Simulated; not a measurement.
**Understanding zincblende-structured YP from first principles**

Computed with an electronic-structure code (plane waves, PAW, 420 eV cutoff): PBEsol, scalar-relativistic, no spin polarisation, 8×8×8 k-mesh, Gaussian smearing of 0.05 eV. The datasets are the program's generated set soft_2.

The start was a prototype's sites filled with these elements. The Crystallography Open Database lists the compound in space group Fm-3m (rock salt), so this is a trial structure.

The relaxed structure (symmetry read at 0.01 Å). It takes space group F-43m (No. 216, cubic). Conventional cell: a = 6.224 Å, b = 6.224 Å, c = 6.224 Å, α = 90.00°, β = 90.00°, γ = 90.00°. Around Y (site symmetry -43m) lie 4 P at 2.70 Å. P (site symmetry -43m) is surrounded by 4 Y at 2.70 Å. (Neighbours are counted to 15 % beyond the shortest distance.)

Results at this level of theory:

```
Volume                                                : 30.14 Å³/atom
Band gap                                              : 1.51 eV
Smallest direct gap                                   : 1.51 eV
Formation energy from the elements (0 K, uncorrected) : -1.05 eV/atom
Bulk modulus (Birch–Murnaghan)                        : 59 GPa
Pressure derivative B0′                               : 3.7
Shear modulus (Hill)                                  : 6.5 GPa
Young's modulus                                       : 18.8 GPa
Poisson's ratio                                       : 0.45
Elastically stable                                    : yes
```

Task: Should it be a metal or an insulator?

Result: Formal charges Y³⁺, P³⁻ balance and leave closed shells on every ion, so a band insulator is expected, and the gap is 1.51 eV.

It is direct, 1.51 eV. Within 0.6 eV of the edges the projected states are 74 % P 3p at the top of the valence band and 90 % Y 4d at the bottom of the conduction band. The valence edge mixes anion p with metal states, so the bond is partly covalent and the gap isn't a plain transfer from P to Y.

Task: How stiff is it, in energy terms?

Result: B0·V0 = 59.0 GPa × 30.14 Å³ = 11.09 eV/atom sets the scale: near the minimum ΔE ≈ ½ B0 V0 x², with x = V/V0 − 1, and a pressure of 0.6 GPa squeezes the volume by about 1 %. At the ends of the curve: x = −4.0 % predicts 8.9 meV/atom and the run gives 9.5; x = +4.0 % predicts 8.9 meV/atom and the run gives 8.3. The curve is steeper than the parabola on the compressed side and flatter on the expanded side: the bulk modulus rises with pressure.

Task: Which Debye temperature follows from the elastic moduli?

Result: K = 59 GPa and G = 6.5 GPa (Hill). With a density of 3.303 g/cm³ (mean mass 59.9 u, 30.14 Å³/atom), K = 59.0 and G = 6.50 GPa from the unrounded constants, v_l = √((K + 4G/3)/ρ) = 4530 m/s and v_t = √(G/ρ) = 1400 m/s. The mean [(1/v_l³ + 2/v_t³)/3]^(−1/3) is 1600 m/s, and θ_D = (ħ/k_B)(6π²/V)^(1/3) v_m ≈ 150 K, with V the volume an atom.

Kohn–Sham gaps of semilocal functionals lie under measured ones, often by a third or more.

Wall times with 2 atoms in the input, where recorded: PBEsol single point (5 runs), 1.3 to 6.8 s each; PBEsol elastic-constant run, 30 s. They ran on 4 threads (processor not recorded). Launch command: `dft run input.yaml --threads 4 --pin off --max-ram 4096MiB --backend cpu --events-out ev --progress --plain --runs-dir out`. This isn't a like-for-like benchmark. The program was a development build.
